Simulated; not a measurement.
What a trial cell of BeH3 relaxes into

All numbers below come from DFT PBE, scalar-relativistic, plane waves, PAW. Cutoff 420 eV, Γ-centred k mesh, Gaussian smearing, no spin polarisation in the final step.

BeH3 was placed on the A15 structure type (Pm-3n, No. 223), with Be in place of Si, H in place of Cr, at a guessed volume.

```
CELL_PARAMETERS angstrom
3.76711 0.00000 0.00000
0.00000 3.76711 0.00000
0.00000 0.00000 3.76711
ATOMIC_POSITIONS crystal
Be 0.00000 0.00000 0.00000
Be 0.50000 0.50000 0.50000
H 0.00000 0.50000 0.25000
H 0.00000 0.50000 0.75000
H 0.25000 0.00000 0.50000
H 0.75000 0.00000 0.50000
H 0.50000 0.75000 0.00000
H 0.50000 0.25000 0.00000
```

Cell and atoms relax at zero pressure; the relaxation can't lower the symmetry of the start. After a coarse first stage the cell is made exact in the group found at 0.06 Å.

The zero of energy is the elements' standard structures at the same level (H₂ as a molecule); no fitted shifts are applied.

Which crystal results?

It keeps Pm-3n (No. 223). The result has the A15 structure. Conventional cell: a = 3.279 Å. Be is coordinated by 12 H at 1.83 Å; around H lie 2 H at 1.64 Å, 4 Be at 1.83 Å and 8 H at 2.01 Å.

```cif
data_structure
_symmetry_space_group_name_H-M 'Pm-3n'
_symmetry_Int_Tables_number 223
_cell_length_a 3.2789
_cell_length_b 3.2789
_cell_length_c 3.2789
_cell_angle_alpha 90.000
_cell_angle_beta 90.000
_cell_angle_gamma 90.000
_cell_volume 35.25
loop_
_atom_site_label
_atom_site_type_symbol
_atom_site_symmetry_multiplicity
_atom_site_Wyckoff_symbol
_atom_site_fract_x
_atom_site_fract_y
_atom_site_fract_z
_atom_site_occupancy
Be1 Be 2 a 0.00000 0.00000 0.00000 1
H1 H 6 c 0.00000 0.50000 0.25000 1
```

What are its volume, energy, density and gap?

The volume per atom is 4.4 Å³ and the density is 1.1 g/cm³. The energy over the elements is 0.81 eV/atom and the gap on the 12×12×12 mesh is 0 eV (a metal).

The final run used a 12×12×12 mesh on its 8-atom cell and 0.10 eV smearing. The k mesh leaves about 4 meV/atom of noise in metals. No dispersion correction is applied, so the spacing between layers, chains or molecules is poorly fixed, and with it the volume and density. A structure relaxed within its symmetry needn't be a true minimum. The steps took of the order of 21 core-seconds in all.

Cost: 4 runs of about 0.35 core-minutes in all, on Intel Xeon Platinum 8259CL (Skylake/Cascade Lake) (shared hosts).